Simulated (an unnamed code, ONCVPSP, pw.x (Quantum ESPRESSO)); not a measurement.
pw.x on diamond Zr: one setting changed

Potential: optimised norm-conserving Vanderbilt (ONCV), ONCVPSP 4.0.1.1 (patched build), PBEsol; core [Ar] 3d10, reference 4s2 4p6 4d2 5s1.5 5p0.5; waves: 4s+5s: rc 2.25 bohr, ncon 4, nbas 7, qcut 6.4 1/bohr, 2 projectors; 4p+5p: rc 2.60 bohr, ncon 4, nbas 8, qcut 6.3 1/bohr, 2 projectors; 4d: rc 2.25 bohr, ncon 5, nbas 9, qcut 6.5 1/bohr, local; local part: the d channel; core correction: Teter function, fcfact 1.5, rcfact 1.15.

The reference run (k-mesh 8³, cutoffs 50/200 Ry, Fermi–Dirac 0.01 Ry, mixing_beta 0.4, conv_thr 1e-9, no spin) gives 0.30 GPa at 29.112 Å³/atom, where all-electron LAPW gives 0.02 GPa. This run, with its own iteration cap, changes ecutrho/ecutwfc to 1, a wrong or extreme entry chosen on purpose.

```
&control
  calculation='scf', prefix='x', pseudo_dir='./', outdir='./tmp', tstress=.true., disk_io='none'
/
&system
  ibrav=0, nat=2, ntyp=1, ecutwfc=50, ecutrho=50, nbnd=21,
  occupations='smearing', smearing='fd', degauss=0.01
/
&electrons
  conv_thr=1e-09, mixing_beta=0.4, electron_maxstep=70
/
ATOMIC_SPECIES
Zr 1.0 Zr.UPF
CELL_PARAMETERS angstrom
  0.00000000 3.07626691 3.07626691
  3.07626691 0.00000000 3.07626691
  3.07626691 3.07626691 0.00000000
ATOMIC_POSITIONS crystal
Zr 0.0000 0.0000 0.0000
Zr 0.2500 0.2500 0.2500
K_POINTS automatic
8 8 8 0 0 0
```

```bash
pw.x < Zr.scf.in > Zr.scf.out
```

Question: How does the run end?

Answer: It stops with "set_cutoff: ecutrho <= ecutwfc?!?".

```
Error in routine set_cutoff (1):
     ecutrho <= ecutwfc?!?
```

The run took about 0.1 s on one core of a shared host (Neoverse-V1, 32 threads, 247 GiB, load 19).

Quantum ESPRESSO was version 7.5.
